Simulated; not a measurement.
MgGeSb2 as one 4-atom ordering (P3m1) on the wurtzite lattice, relaxed with r2SCAN. It is trigonal, P3m1 (No. 156); conventional cell a = 4.454 Å, c = 7.430 Å, 31.92 Å³ an atom. Mg is surrounded by 4 Sb at 2.71–2.91 Å; Ge is surrounded by 4 Sb at 2.59–2.79 Å; Sb is surrounded by 3 Ge at 2.79 Å and 1 Mg at 2.91 Å; Sb is surrounded by 1 Ge at 2.59 Å and 3 Mg at 2.71 Å.

```xyz
4
Lattice="4.4542 0.0000 0.0000 -2.2271 3.8575 0.0000 0.0000 0.0000 7.4300" Properties=species:S:1:pos:R:3 pbc="T T T"
Mg    0.0000    2.5716   -0.1197
Ge    2.2271    1.2858    3.8707
Sb    0.0000    2.5716    2.7941
Sb    2.2271    1.2858    6.4574
```

The questions ask for values computed with a PAW code on this geometry. (Calculated; non-magnetic; the phase may be known or hypothetical.)

Problem. Is there a gap with LDA, and of what kind?

Solution. LDA gives no gap: the lowest nominally empty band dips 0.48 eV below the top of the last filled one (its bottom at k = (0, 1/3, 1/4), the top at Γ), so the cell is a metal or semimetal at this level.

Problem. How does the gap change from LDA to PBE (6×6×4)?

Solution. With PBE the bands overlap by 0.43 eV (counted from 1, band 27 peaks at Γ and band 28 bottoms out at k = (0, 1/3, 1/4)): no gap.

Problem. How does the gap change from LDA to PBE+SOC (6×6×4)?

Solution. With PBE+SOC the bands overlap by 0.28 eV (counted from 1, band 54 peaks at Γ and band 55 bottoms out at k = (0, 1/3, 1/4)): no gap. Spin-orbit coupling itself accounts for +0.16 eV.

Problem. Roughly how does the cost of the LDA run (6×6×4) compare with r2SCAN's (6×6×4)?

Solution. About 0.5 times as much (23 core-seconds against 50 core-seconds, on 2 threads of Intel(R) Xeon(R) Processor @ 2.50GHz (Skylake/Cascade Lake) (shared host)).

Problem. What do these levels agree on?

Solution. No level opens a gap, but no hybrid is among them, and semilocal functionals can close a real gap.

Only the levels marked +SOC include spin-orbit coupling.

Where an edge lies off the special points, it is a point of the mesh or the k point where a search put PBE's edge or least direct gap, reused for the other functionals, whose own edges may lie a little apart; PBE's own value is read along its path and can be a few hundredths of an eV high.

Coordinates of k points refer to the reciprocal vectors of the primitive cell of the runs.
